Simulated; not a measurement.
Be2C in the antifluorite structure, relaxed with r2SCAN in a plane-wave code. Space group Fm-3m (No. 225), cubic; conventional cell a = 4.321 Å, 6.72 Å³ an atom. C is surrounded by 8 Be at 1.87 Å; Be is surrounded by 4 C at 1.87 Å.

The axes x, y and z are those of this cell:
```xyz
3
Lattice="0.0000 2.1605 2.1605 2.1605 0.0000 2.1605 2.1605 2.1605 0.0000" Properties=species:S:1:pos:R:3 pbc="T T T"
C     0.0000    0.0000    0.0000
Be    1.0802    1.0802    1.0802
Be    3.2407    3.2407    3.2407
```

Unstrained: With PBE the valence top lies at Γ and the conduction bottom at X, 1.173 eV higher; the smallest vertical gap, at Γ, is 4.147 eV. r2SCAN gives an indirect gap of 1.531 eV, from Γ to X; the least direct gap is 4.648 eV at Γ. With HSE06 the valence top lies at Γ and the conduction bottom at X, 1.912 eV higher; the smallest vertical gap, at Γ, is 5.144 eV. Meshes: PBE 10×10×10, r2SCAN 10×10×10, HSE06 8×8×8. Strains are changes of length per length. After each strain the atoms were relaxed again with r2SCAN in this cell and within any symmetry left, so distortions that break it or need a larger cell weren't tested; points keep the names that they have in the unstrained zone. Calculated for a static, non-magnetic cell.

(1) Estimate what uniaxial +2.5 % along z, other directions held does to the gap.

(2) One strain changed the r2SCAN stress by xx +6.57, yy +6.57, zz +6.57 GPa (compression positive) and the gap by +0.013 eV (PBE), +0.016 eV (r2SCAN), +0.020 eV (HSE06). Which kind of strain was it, and roughly how large?

(3) Apply isotropic +4.0 % on every length. How far does the gap move, against the unstrained cell?

(4) One strain changed the r2SCAN stress by xx +3.13, yy +3.13, zz -0.01 GPa (compression positive) and the gap by -0.035 eV (PBE), -0.034 eV (r2SCAN), -0.034 eV (HSE06). Which kind of strain was it, and roughly how large?

(5) Apply uniaxial -3.0 % along x, other directions held. How far does the gap move, against the unstrained cell?

Answers

(1) PBE: the gap goes from 1.173 to 0.982 eV (-0.191 eV); with r2SCAN the top three valence levels at Γ, degenerate before, become 2+1 from the top over 218 meV. r2SCAN: the gap goes from 1.531 to 1.332 eV (-0.199 eV). HSE06: the gap goes from 1.912 to 1.710 eV (-0.202 eV). The r2SCAN energy rises by 7.7 meV an atom.

(2) Isotropic -1.0 % on every length. The pattern of the stress gives the kind; the size needs the stiffness, so it is an estimate.

(3) PBE: the gap goes from 1.173 to 1.117 eV (-0.056 eV). r2SCAN: the gap goes from 1.531 to 1.465 eV (-0.066 eV). HSE06: the gap goes from 1.912 to 1.826 eV (-0.086 eV). The r2SCAN energy rises by 56.7 meV an atom.

(4) Epitaxial -0.5 % in the xy plane, free normal strain +0.02 %. The pattern of the stress gives the kind; the size needs the stiffness, so it is an estimate.

(5) PBE: the gap goes from 1.173 to 0.736 eV (-0.437 eV); the X points, equivalent before, split by 431 meV, and the conduction bottom lies at those like (0, 1/2, 1/2); with r2SCAN the top three valence levels at Γ, degenerate before, become 1+2 from the top over 253 meV. r2SCAN: the gap goes from 1.531 to 1.082 eV (-0.449 eV); the X points, equivalent before, split by 453 meV, and the conduction bottom lies at those like (0, 1/2, 1/2). HSE06: the gap goes from 1.912 to 1.470 eV (-0.442 eV); the X points, equivalent before, split by 446 meV, and the conduction bottom lies at those like (0, 1/2, 1/2). The r2SCAN energy rises by 11.9 meV an atom.

The meshes of the hybrids are coarse, so their gaps aren't converged to the digits shown.

The splittings at Γ are without spin-orbit coupling, which regroups them where it is of like size.

Wall time of the runs with 3 atoms in the input: PBE single point (6 runs), 0.44 to 0.65 s each; r2SCAN single point (6 runs), 0.8 to 1.2 s each; HSE06 single point (6 runs), 14 to 19 s each. They ran on 4 threads of Arm Neoverse V1. Launch command: `dft run input.yaml --threads 4 --pin off --max-ram 4608MiB --backend cpu --events-out ev --progress --plain --runs-dir out`. Each time covers all that its run computed. The hosts were shared, so the times are rough. The program was a development build.
